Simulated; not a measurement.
# Relaxing lead (simple cubic)

Computed with DFT, LDA (PW92), plane waves (420 eV) with PAW, scalar-relativistic. The PAW files were generated under PBE, with cores re-solved for the functional.

k-point mesh 10×10×10, Fermi-Dirac smearing 0.1 eV, no spin polarisation. Cell and atoms relax.

Starting structure:

```yaml
crystal:
  lattice:
    - [3.1996586799, 0.0, 0.0]
    - [0.0, 3.1996586799, 0.0]
    - [0.0, 0.0, 3.1996586799]
  atoms:
    - { symbol: Pb, position: [0.0, 0.0, 0.0] }
hamiltonian:
  xc: lda
  pseudopotentials:
    kind: paw
    paw:
      Pb: "pseudopotentials/Pb.paw"
basis:
  ecutwfc: 420
  fft_grid_basis: typed
kpoints:
  mp_grid: { grid: [10, 10, 10], shift: [0, 0, 0] }
magnetization:
  spin_polarized: false
scf:
  occupations: { method: fermi_dirac, width: 0.1 }
relax:
  max_steps: 60
  f_tol: 0.01
  cell: {}
```

Task: What cell does the relaxation end in?

Result: Pm-3m with a = 3.145 Å; 31.11 Å³ per atom against 32.76 at the start (-5.0 %).

Task: How much energy does the relaxation gain?

Result: 11.9 meV per atom.

Path of the relaxation (the plane waves are chosen anew near the end, which can shift the energy a little):

```csv
step,E − E(final) (meV/atom),V (Å³/atom),P (GPa),max force (eV/Å)
0,11.86,32.758,-2.16,0.000
1,0.01,30.889,0.31,0.000
2,-0.16,31.114,-0.03,0.000
3,0.00,31.114,-0.04,0.000
```

Timing: the run behind this needed 2.6 s of wall time on 2 threads of Arm Neoverse V1. The host was shared, and the program was a development build.
